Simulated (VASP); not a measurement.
# GaP in VASP: one cell, several levels of theory

Aim: gap, levels, forces and stress of GaP built on the zincblende prototype, strained and with displaced atoms at fixed geometry. Runs: PBE, r2SCAN.

The runs shown are made with VASP 6.6.1. PAW datasets, plane waves. Spin-unpolarised throughout; all numbers are computed.

**1. The system as given**

The symmetry is P1 (No. 1, triclinic); a = 3.738 Å, b = 3.785 Å, c = 3.809 Å, α = 118.2°, β = 119.4°, γ = 90.7° in the conventional setting, 19.62 Å³ an atom. Ga has 4 P at 2.27–2.40 Å; P has 4 Ga at 2.27–2.40 Å.

As a file:

```
CELL_PARAMETERS angstrom
0.01540 2.75890 2.62580
2.65990 0.01540 2.62580
2.70850 2.80740 -0.03310
ATOMIC_POSITIONS crystal
Ga 0.02190 0.01240 0.97190
P 0.24430 0.25700 0.23260
```

**2. PBE at this geometry**

File INCAR:

```
ENCUT = 520.000000
SIGMA = 0.020000
EDIFF = 1.00e-07
GGA = PE
PREC = Accurate
IBRION = -1
ISIF = 2
ISMEAR = -1
NBANDS = 16
NELM = 120
NSW = 0
LASPH = .TRUE.
LCHARG = .FALSE.
LWAVE = .FALSE.
LREAL = .FALSE.
```

File KPOINTS:

```
KPOINTS created by Atomic Simulation Environment
0
Gamma
8 8 8
0 0 0
```

File POSCAR:

```
Ga P
 1.0000000000000000
     0.0154000000000000    2.7589000000000001    2.6257999999999999
     2.6598999999999999    0.0154000000000000    2.6257999999999999
     2.7084999999999999    2.8073999999999999   -0.0331000000000000
 Ga  P
   1   1
Cartesian
  2.6657111699999998  2.7891229300000000  0.0578950500000000
  1.3173536200000000  1.3309583100000000  1.3086144799999999
```

Potentials: the recommended PBE PAW datasets, 18 valence electrons in the neutral cell.

**3. r2SCAN**

INCAR, as its differences from that of step 2:

```diff
@@ -3,3 +3,4 @@
 EDIFF = 1.00e-07
-GGA = PE
+ALGO = Normal
+METAGGA = R2SCAN
 PREC = Accurate
```

KPOINTS is that of step 2.

POSCAR is that of step 2.

**Question.** What will these runs give? Wanted: for each run, gap; pressure; largest force.

**Answer**, as computed:

| level | gap (eV) | pressure (GPa) | largest force (eV/Å) |
| --- | --- | --- | --- |
| PBE | 0.82* | 5.50 | 0.938 |
| r2SCAN | 1.04* | 3.07 | 0.970 |

A star marks a gap among the mesh's points alone.

In words: The gap spans 0.82 eV (PBE) to 1.04 eV (r2SCAN). The pressure is highest with PBE (5.5 GPa) and lowest with r2SCAN (3.1 GPa), which orders the cells that they would relax to. Forces up to 0.97 eV/Å (r2SCAN) show atoms off their equilibrium places at that level; the least is 0.938 eV/Å (PBE).
